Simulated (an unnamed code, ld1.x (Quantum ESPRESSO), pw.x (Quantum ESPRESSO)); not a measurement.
**From atom to crystal: TM potential for silver**

- Element: Ag (Z = 47)
- Generator: ld1.x (Quantum ESPRESSO) 7.5
- Type: norm-conserving Troullier–Martins (Kleinman–Bylander form)
- Functional: PBE
- Relativity: scalar-relativistic
- Frozen core: [Kr]
- Valence charge: 11
- Reference configuration: 4d10 5s1 5p0
- Partial waves: 5p (bound, empty): rc 3.35 bohr; 4d (bound): rc 1.20 bohr; 5s (bound): rc 2.75 bohr
- Local potential: the s channel
- Core correction: a·sin(br)/r model core inside 1.08 bohr

Crystal test: sc Ag in pw.x 7.5, no spin, 12³ k-points, Fermi–Dirac smearing 0.01 Ry, cutoffs 120/480 Ry. The reference is all-electron LAPW (unnamed code) with the same functional, mesh and smearing; V0 and B0 come from Birch–Murnaghan fits to the pressures at five volumes. Errors are pseudo minus all-electron; Δ is the rms difference of the E(V) curves that follow from these fits, minima aligned, over ±6 % about the mean V0. Mesh and smearing are coarse, so the numbers serve the comparison and aren't converged zero-temperature values; the lattice is a test structure that the element need not adopt.

All-electron: a0 = 2.752 Å (V0 = 20.84 Å³/atom), B0 = 66.2 GPa.

Problem. How far does the potential miss the all-electron equation of state?

Solution. mean pressure error (GPa): +1.97; a0 (Å): 2.778; a0 error (%): +0.94; B0 error (%): -3.1; Δ (meV/atom): 8.5. The largest radius (3.35 bohr) exceeds half the bond length (2.60 bohr), so the spheres overlap, which is one possible source of error among others. This is a poor potential for the solid. Atomic configuration tests: 1 of 7 tests not solved or not reliable.

```
V (Å³/atom)  P all-electron (GPa)  P pseudo (GPa)
     19.838                  3.74            6.21
     20.360                  1.63            3.82
     20.882                 -0.15            1.79
     21.404                 -1.65            0.07
     21.926                 -2.91           -1.38
```

Problem. At the middle volume, how do free energy and pressure move when the wave cutoff is lowered (ecutrho kept at four times it)?

Solution.

```csv
cutoff (Ry),shift of F (meV/atom),shift of P (GPa)
54,+2647.1,-94.85
72,+204.6,-11.87
96,+0.3,-0.10
```

Input at the middle volume:

```
&control
  calculation='scf', prefix='x', pseudo_dir='./', outdir='./tmp', tstress=.true., disk_io='none'
/
&system
  ibrav=0, nat=1, ntyp=1, ecutwfc=120, ecutrho=480, nbnd=13,
  occupations='smearing', smearing='fd', degauss=0.01
/
&electrons
  conv_thr=1e-09, mixing_beta=0.4, electron_maxstep=70
/
ATOMIC_SPECIES
Ag 1.0 Ag.UPF
CELL_PARAMETERS angstrom
  2.75374696 0.00000000 0.00000000
  0.00000000 2.75374696 0.00000000
  0.00000000 0.00000000 2.75374696
ATOMIC_POSITIONS crystal
Ag 0.0000 0.0000 0.0000
K_POINTS automatic
12 12 12 0 0 0
```

```bash
pw.x < Ag.scf.in > Ag.scf.out
```

Lines of the output:

```
Message from routine setup:
     using ibrav=0 with symmetry is DISCOURAGED, use correct ibrav instead
     lattice parameter (alat)  =       5.2038  a.u.
     unit-cell volume          =     140.9187 (a.u.)^3
     number of electrons       =        11.00
     number of Kohn-Sham states=           13
     kinetic-energy cutoff     =     120.0000  Ry
     charge density cutoff     =     480.0000  Ry
     scf convergence threshold =      1.0E-09
     Exchange-correlation= PBE
     number of k points=    84  Fermi-Dirac smearing, width (Ry)=  0.0100
     iteration #  1     ecut=   120.00 Ry     beta= 0.40
     total energy              =     -89.67365050 Ry
     estimated scf accuracy    <       0.04677058 Ry
     iteration #  2     ecut=   120.00 Ry     beta= 0.40
     total energy              =     -89.68301375 Ry
     estimated scf accuracy    <       0.00034243 Ry
     iteration #  3     ecut=   120.00 Ry     beta= 0.40
     total energy              =     -89.68306917 Ry
     estimated scf accuracy    <       0.00010369 Ry
     iteration #  4     ecut=   120.00 Ry     beta= 0.40
     total energy              =     -89.68307419 Ry
     estimated scf accuracy    <       0.00000159 Ry
     iteration #  5     ecut=   120.00 Ry     beta= 0.40
     total energy              =     -89.68307436 Ry
     estimated scf accuracy    <       0.00000012 Ry
     iteration #  6     ecut=   120.00 Ry     beta= 0.40
     total energy              =     -89.68307437 Ry
     estimated scf accuracy    <          1.2E-09 Ry
     iteration #  7     ecut=   120.00 Ry     beta= 0.40
     the Fermi energy is     9.7135 ev
!    total energy              =     -89.68307437 Ry
     estimated scf accuracy    <          7.0E-11 Ry
     smearing contrib. (-TS)   =      -0.00134024 Ry
     The total energy is F=E-TS. E is the sum of the following terms:
     one-electron contribution =     -10.10155808 Ry
     hartree contribution      =      16.57164271 Ry
     xc contribution           =     -30.17864990 Ry
     ewald contribution        =     -65.97316885 Ry
     convergence has been achieved in   7 iterations
          total   stress  (Ry/bohr**3)                   (kbar)     P=       17.86
     Message from routine punch:
     Nothing written, as per user request (disk_io='none')
```

The run at the middle volume (84 k-points, 7 iterations) took about 32 s on one core of a shared host (Neoverse-V1, 32 threads, 247 GiB, load 16).
